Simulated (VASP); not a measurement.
# MoTe₂: transport in the constant relaxation-time approximation, 8 variants

MoTe₂, P6_3/mmc (no. 194), 6 atoms in the cell.

| Functional | Variation | Dense mesh (KPOINTS_ELPH) | Electron mobility at 300 K (cm^2/(V s)) | Hole mobility at 300 K (cm^2/(V s)) | Electrons less holes for that mobility (10^18 cm^-3) | Holes less electrons for that mobility (10^18 cm^-3) | Seebeck coefficient under electron doping at 300 K (uV/K) | Time (s) |
|---|---|---|---|---|---|---|---|---|
| PBE | as recommended | 26 × 26 × 6 | 45 | 17 | 1.00 | 1.00 | -538 | 107 |
| PBEsol | as recommended | 26 × 26 × 6 | 47 | 18 | 1.00 | 1.00 | -535 | 104 |
| LDA | as recommended | 26 × 26 × 6 | 46 | 18 | 1.00 | 1.00 | -536 | 97 |
| r2SCAN | as recommended | 26 × 26 × 6 | 46 | 18 | 1.00 | 1.00 | -538 | 374 |
| PBE | range of temperatures, another relaxation time | 26 × 26 × 6 | 23 | 9 | 1.00 | 1.00 | -538 | 118 |
| PBE | linear energy grid | 26 × 26 × 6 | 45 | 17 | 1.00 | 1.00 | -538 | 100 |
| PBE | band velocities written | 9 × 9 × 2 | 121 | 16 | 1.00 | 1.00 | -483 | 24 |
| PBE | carriers typed another way | 26 × 26 × 6 | 45 | 17 | 1.00 | 1.00 | -538 | 101 |

Limits: Conductivity, mobility and heat conductivity scale with the typed relaxation time, here the same at all temperatures, so the change of scattering with temperature is missing; runs without spin-orbit coupling miss its shifts and splittings of the bands, which are large with heavy elements; convergence in the dense mesh isn't shown: a finer one can change the values by tens of percent, and electrons in a sharp valley severalfold.

## Input of the first row

INCAR:
```
SYSTEM = Te2Mo
PREC     = Accurate       ! precision mode
ENCUT    = 320            ! plane-wave cutoff, eV
EDIFF    = 1E-8           ! SCF threshold, eV
LREAL    = .FALSE.        ! projectors in reciprocal space
LASPH    = .TRUE.         ! aspherical terms in the spheres
LWAVE    = .FALSE.        ! write WAVECAR
LCHARG   = .FALSE.        ! write CHGCAR
ALGO     = Normal         ! electronic algorithm
NELM     = 100            ! most SCF steps
ISMEAR   = 0              ! smearing method
SIGMA    = 0.01           ! smearing width, eV
EFERMI   = MIDGAP       
GGA      = PE             ! functional
ELPH_MODE= TRANSPORT    
ELPH_SCATTERING_APPROX= CRTA         
TRANSPORT_RELAXATION_TIME= 1E-14        
ELPH_ISMEAR= -24          
ELPH_SELFEN_TEMPS= 150 300 450 600
ELPH_SELFEN_CARRIER_DEN= -1e20 -1e19 -1e18 -1e17 1e17 1e18 1e19 1e20
TRANSPORT_NEDOS= 2001         
ELPH_FERMI_NEDOS= 2001         
KPAR     = 4             
```

KPOINTS:
```
k-points
0
Gamma
  6 6 2
```

KPOINTS_ELPH:
```
Automatic mesh
0
Gamma
  26 26 6
  0 0 0
```

POSCAR:
```
Te2Mo
1.0
    3.5182000000      0.0000000000      0.0000000000
   -1.7591000000      3.0468505756      0.0000000000
    0.0000000000      0.0000000000     13.9736000000
Te Mo
4 2
Direct
    0.6666666667      0.3333333333      0.3790000000
    0.3333333333      0.6666666667      0.8790000000
    0.6666666667      0.3333333333      0.1210000000
    0.3333333333      0.6666666667      0.6210000000
    0.6666666667      0.3333333333      0.7500000000
    0.3333333333      0.6666666667      0.2500000000
```

Commands:
```
cat potpaw_PBE.64/Te/POTCAR potpaw_PBE.64/Mo_sv/POTCAR > POTCAR
mpirun -np 4 vasp_std > vasp.out
```

Changes of the last row against the first:
```
- ELPH_SELFEN_CARRIER_DEN = -1e20 -1e19 -1e18 -1e17 1e17 1e18 1e19 1e20
+ ELPH_SELFEN_CARRIER_DEN_RANGE = -1e21 -1e17 5 1e17 1e21 5
```

VASP 6.6.1 took 107 s on 4 cores (AMD EPYC 9R45 (Zen 5)), a shared host.
